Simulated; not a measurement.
# CsH: a single-point run

Wanted: a converged single-point run for CsH, and a check of what comes out. The structure is shown as the input types it.

Computed with an electronic-structure code (density functional or hybrid calculation with the settings of its input, plane waves (as first typed), unless a step's input says otherwise).

2 further runs of the same task are left out: 2 that didn't finish.

**1. The system as given**

Symmetry: Fm-3m, No. 225, cubic system. The conventional cell has a = 6.379 Å, b = 6.379 Å, c = 6.379 Å, α = 90.00°, β = 90.00°, γ = 90.00°. Around Cs (site symmetry m-3m) lie 6 H at 3.19 Å. H (site symmetry m-3m) is surrounded by 6 Cs at 3.19 Å.

Coordinates:

```cif
data_structure
_symmetry_space_group_name_H-M 'Fm-3m'
_symmetry_Int_Tables_number 225
_cell_length_a 6.3785
_cell_length_b 6.3785
_cell_length_c 6.3785
_cell_angle_alpha 90.000
_cell_angle_beta 90.000
_cell_angle_gamma 90.000
_cell_volume 259.51
loop_
_atom_site_label
_atom_site_type_symbol
_atom_site_symmetry_multiplicity
_atom_site_Wyckoff_symbol
_atom_site_fract_x
_atom_site_fract_y
_atom_site_fract_z
_atom_site_occupancy
Cs1 Cs 4 a 0.00000 0.00000 0.00000 1
H1 H 4 b 0.50000 0.00000 0.00000 1
```

**2. The run**

Input file input.yaml:

```yaml
crystal:
  lattice:
    - [0.0, 3.1892664303, 3.1892664303]
    - [3.1892664303, 0.0, 3.1892664303]
    - [3.1892664303, 3.1892664303, 0.0]
  atoms:
    - { symbol: Cs, position: [0.0, 0.0, 0.0] }
    - { symbol: H, position: [0.5, 0.5, 0.5] }
kpoints:
  mp_grid: { grid: [6, 6, 6] }
hamiltonian:
  xc: pbe
scf:
  occupations: { method: fixed }
  n_extra_bands: 4
  max_iter: 100
output:
  forces: true
  stress: true
  eigenvalues: true
basis:
  ecutrho_ratio: 1
```

The run is started by

```
dft run input.yaml --threads 4 --pin off --max-ram 3686MiB --backend cpu --events-out ev --progress --plain --runs-dir out
```

Q: Will this input give a usable result? If not, why, and what should change?

The program finished normally, with warnings (cutoff below recommended). Its log warns: «basis.ecutrho_ratio = 1 (ecutrho = 420 eV) is below the records' recommended 1680 eV»

The suspect setting: basis.ecutrho_ratio is 1. The density cutoff must be at least four times the energy cutoff of the waves.

Run again and compare: delete basis.ecutrho_ratio (the default then holds).

Of two timed runs behind this (inputs of 2 atoms), the shorter took 1 s of wall time and the longer 1.1 s, on 4 threads (processor not recorded). For example: PBE single point, 1.1 s. The program was a development build.
